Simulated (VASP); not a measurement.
Set up this calculation in VASP 6.6.1, as the native input.

```
Task                   : work function
Functional             : PBE
Potentials or basis    : VASP PAW PBE potentials, release 64 (C, W_sv)
Cutoff                 : 520 eV
k mesh                 : 13 × 13 × 1
Occupations            : methfessel-paxton, width 0.1 eV
Spin                   : no spin polarisation
Dipole correction      : yes
Further INCAR settings : ALGO = Normal; EDIFF = 1e-06
```

The structure of W3C4 lies in POSCAR:

```
W3C4                                    
1.0
    1.4613884900      2.5311991400      0.0000000000
   -2.9227769700      0.0000000000      0.0000000000
    0.0000000000      0.0000000000     28.9990871400
  C               W             
     4     3
Selective dynamics
Direct
     0.6666669999999968    0.3333330000000032    0.3524663600000011   F   F   F
     0.6666669999999968    0.3333330000000032    0.4425464414237340   T   T   T
     0.6666669999999968    0.3333330000000032    0.5385987822101060   T   T   T
     0.6666669999999968    0.3333330000000032    0.6286547700635209   T   T   T
     0.0000000000000000    0.0000000000000000    0.3902730194604542   T   T   T
     0.0000000000000000    0.0000000000000000    0.4905624108728045   T   T   T
     0.0000000000000000    0.0000000000000000    0.5908735189841507   T   T   T
```

The cell was built by a generator and needn't be a form met in nature.

One way to write it, as run:

INCAR

```
  PREC = Accurate
  ENCUT = 520
  EDIFF = 1E-6
  ISMEAR = 1
  SIGMA = 0.1
  LREAL = False
  LASPH = True
  NELM = 100
  ALGO = Normal
  ISIF = 2
  LWAVE = False
  LCHARG = True
  LDIPOL = True
  IDIPOL = 3
  DIPOL = 0.5 0.5 0.500
  GGA = PE
  LVHAR = True
  LVACPOTAV = True
  KPAR = 2
```

KPOINTS

```
regular mesh
0
Gamma
  13 13 1
```

Potentials or basis: VASP PAW PBE potentials, release 64 (C, W_sv).

Run with:

```sh
$ cat potpaw_PBE.64/C/POTCAR potpaw_PBE.64/W_sv/POTCAR > POTCAR
$ mpirun -np 2 vasp_std > vasp.out
```

Results of the run:

```json
{
  "Largest force": "0.033 eV/Å",
  "Band gap on the k mesh": "none (metal or under the smearing width)",
  "Work function of the upper face": "6.29 eV",
  "Work function of the lower face": "6.29 eV"
}
```

Run time: 2.3 min on 2 MPI ranks on Intel(R) Xeon(R) Platinum 8259CL CPU @ 2.50GHz (Skylake/Cascade Lake), on a shared host, peak memory 0.4 GiB a rank.
